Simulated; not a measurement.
## Equation of state of gallium, dhcp

All numbers below come from DFT, PBE, plane waves (420 eV) with PAW, scalar-relativistic.

The cell is scaled uniformly from the relaxed one, with fractional coordinates and shape fixed. Energies are extrapolated to zero smearing, pressures are those at the given smearing. Magnetic state: spin not included.

| V (Å³/atom) | E − E₀ (meV/atom) | P (GPa) |
| --- | --- | --- |
| 16.696 | 53.5 | 8.47 |
| 17.455 | 22.1 | 5.01 |
| 18.214 | 5.3 | 2.26 |
| 18.973 | 0.0 | 0.08 |
| 19.732 | 4.0 | -1.66 |
| 20.491 | 15.4 | -3.04 |
| 21.250 | 32.6 | -4.13 |

Task: Fit a third-order Birch-Murnaghan equation.

Result: V₀ = 19.00 Å³/atom, B₀ = 48 GPa, B₀′ = 4.6.

Cost: 7 timed runs behind this (PBE equation of state; inputs of 4 atoms) needed 12 to 16 s of wall time each (median 14 s), on one thread (processor not recorded). The program was a development build.
